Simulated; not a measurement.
LuP (zincblende structure)

Method: PBE, scalar-relativistic; no spin polarisation; PAW, 420 eV, Γ-centred 10×10×10 mesh, 0.05 eV Gaussian smearing. The datasets are the program's generated set soft_2.

```cif
data_structure
_symmetry_space_group_name_H-M 'P 1'
_symmetry_Int_Tables_number 1
_cell_length_a 4.3563
_cell_length_b 4.3563
_cell_length_c 4.3563
_cell_angle_alpha 60.000
_cell_angle_beta 60.000
_cell_angle_gamma 60.000
_cell_volume 58.46
loop_
_atom_site_label
_atom_site_type_symbol
_atom_site_fract_x
_atom_site_fract_y
_atom_site_fract_z
_atom_site_occupancy
Lu1 Lu 0.00000 0.00000 0.00000 1
P1 P 0.25000 0.25000 0.25000 1
```

This is a trial structure: such lanthanide and actinide compounds mostly take the rock-salt structure.

The geometry was relaxed with PBE and stays fixed; the gap of the first row includes a band path, the others are on their meshes. A negative pressure means that the level wants a smaller cell.

```json
{"level": "PBE", "k-mesh": "10×10×10", "gap (eV)": "1.69", "P (GPa)": "0.0", "f electrons (Löwdin)": "13.99", "rough cost (core-min)": "–"}
{"level": "PBE with spin–orbit coupling", "k-mesh": "10×10×10", "gap (eV)": "1.61", "P (GPa)": "-0.2", "f electrons (Löwdin)": "13.99", "rough cost (core-min)": "0.9"}
{"level": "LDA", "k-mesh": "10×10×10", "gap (eV)": "1.55", "P (GPa)": "-3.9", "f electrons (Löwdin)": "13.99", "rough cost (core-min)": "0.14"}
{"level": "r²SCAN", "k-mesh": "10×10×10, 500 eV", "gap (eV)": "2.00", "P (GPa)": "-0.7", "f electrons (Löwdin)": "13.99", "rough cost (core-min)": "0.4"}
{"level": "HSE06", "k-mesh": "6×6×6", "gap (eV)": "2.45", "P (GPa)": "0.3", "f electrons (Löwdin)": "14.00", "rough cost (core-min)": "1.5"}
```

And under PBEsol (10×10×10): gap, pressure?

Gap 1.60 eV, pressure -2.1 GPa; cost about 8 core-seconds.

**Why the levels differ.**

To first order a pressure P at this geometry moves the equilibrium volume by ΔV/V ≈ P/B0, with B0 = 59 GPa from PBE's equation of state: PBE with spin–orbit coupling −0.19/59.0 = −0.3 %, about 29.1 Å³/atom; r²SCAN −0.71/59.0 = −1.2 %, about 28.9 Å³/atom; PBEsol −2.11/59.0 = −3.6 %, about 28.2 Å³/atom; LDA −3.85/59.0 = −6.5 %, about 27.3 Å³/atom; HSE06 0.26/59.0 = +0.4 %, about 29.4 Å³/atom (from 29.23). These are estimates, not relaxations, and those over 6 % overshoot where the cell shrinks, since it stiffens.

The pressures rise from LDA over PBEsol to PBE. The gradient terms favour an uneven density and so weaken the binding; PBEsol's are smaller than PBE's, and LDA has none.

Spin–orbit coupling narrows the gap on the mesh by 0.09 eV: it mixes and splits the levels near the band edges, and the outer parts move into the gap.

HSE06 widens the gap from 1.69 to 2.45 eV (meshes differ): its quarter of short-range exact exchange removes part of the self-interaction that holds occupied states too high in PBE.

Semilocal functionals underestimate band gaps, commonly by a third or more.

The hybrid's mesh is coarser. The hybrid's pressure is less tightly converged. Pressures are a third of the stress tensor's trace; costs are rough, on shared cores (Arm Neoverse V1).
